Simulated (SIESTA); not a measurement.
## CuO in SIESTA: convergence with real-space mesh cutoff

Input of the first run (real-space mesh cutoff 100 Ry); the others differ in this setting and in those tied to it:

The input CuO.fdf:

```
SystemName                      CuO
SystemLabel                     CuO
NumberOfSpecies                 2
NumberOfAtoms                   4
%block ChemicalSpeciesLabel
  1  29 Cu
  2   8 O
%endblock ChemicalSpeciesLabel

LatticeConstant                 1.0 Ang
%block LatticeVectors
     3.1754955000     0.0000000000     0.0000000000
     0.0000000000     3.1754955000     0.0000000000
     0.0000000000     0.0000000000     4.6495318700
%endblock LatticeVectors
AtomicCoordinatesFormat         Fractional
%block AtomicCoordinatesAndAtomicSpecies
    -0.0019590000     0.0009470000    -0.0045530000  1  Cu
     0.4996480000     0.5073270000     0.0017850000  1  Cu
     0.5054960000    -0.0039170000     0.2676500000  2  O
    -0.0021780000     0.5003410000     0.7249710000  2  O
%endblock AtomicCoordinatesAndAtomicSpecies

%block kgrid.MonkhorstPack
    6   0   0  0.0
    0   6   0  0.0
    0   0   4  0.0
%endblock kgrid.MonkhorstPack
XC.Functional                   GGA
XC.Authors                      PBE
PAO.BasisSize                   DZP
PAO.EnergyShift                 0.003 Ry
Mesh.Cutoff                     100 Ry
OccupationFunction              FD
ElectronicTemperature           0.05 eV
MaxSCFIterations                120
SCF.MustConverge                false
SCF.Mixer.Method                Pulay
SCF.Mixer.Weight                0.25
SCF.Mixer.History               8
SCF.DM.Tolerance                5.0e-05
SCF.H.Tolerance                 1.0e-03 eV
WriteForces                     true
Charge.Mulliken                 end
%block PAO.Basis
  Cu 5
  n=3 0 2
    2.369 0.000
  n=4 0 2
    7.268 0.000
  n=3 1 2
    2.657 0.000
  n=4 1 1
    7.268
  n=3 2 2
    4.927 0.000
%endblock PAO.Basis
```

Potentials or basis: PseudoDojo 0.4 standard (PBE files), DZP (energy shift 0.003 Ry; two zetas on semicore shells).

Launch:

```console
$ siesta CuO.fdf > CuO.out 2>&1
```

The cell isn't the ideal one: atoms moved at random, drawn with an rms of 0.05 Å.

The cell was built by a generator and needn't be a form met in nature.

Hardware: 1 thread of Arm Neoverse V1, with other jobs on the host.

```
real-space mesh cutoff  energy less the tightest run, at zero smearing (meV/atom)  pressure (GPa)  largest force (eV/Å)  SCF cycles  CPU time (s)  peak memory (GiB)
                100 Ry                                                     -23.43           19.42                     -          13            14               0.15
                150 Ry                                                      -1.69           17.46                 0.841          13            15               0.16
                200 Ry                                                      -0.13           17.36                 0.822          13            17               0.17
                300 Ry                                                       0.02           17.36                 0.820          13            22               0.18
                400 Ry                                                      -0.02           17.39                 0.818          13            26                0.2
                500 Ry                                                      -0.02           17.38                 0.819          13            34               0.24
                700 Ry                                                      -0.02           17.38                 0.820          13            47               0.29
                900 Ry                                                      -0.01           17.38                 0.820          13            60               0.34
               1200 Ry                                                       0.00           17.38                 0.819          13            88               0.46
```

Against the tightest run, the energy stays within 1 meV/atom from 200 Ry on; the pressure stays within 0.1 GPa from 150 Ry on; the largest force stays within 0.005 eV/Å from 200 Ry on. Values are those asked for, which the program may round to a finer grid. The tightest run that finished is the yardstick and may itself not be fully converged.

Caveat, for the tightest run too: short orbitals over semicore shells can move pressures by several GPa; the basis of atomic orbitals isn't converged, which shifts pressures, moduli and gaps; the run has no spin polarisation.
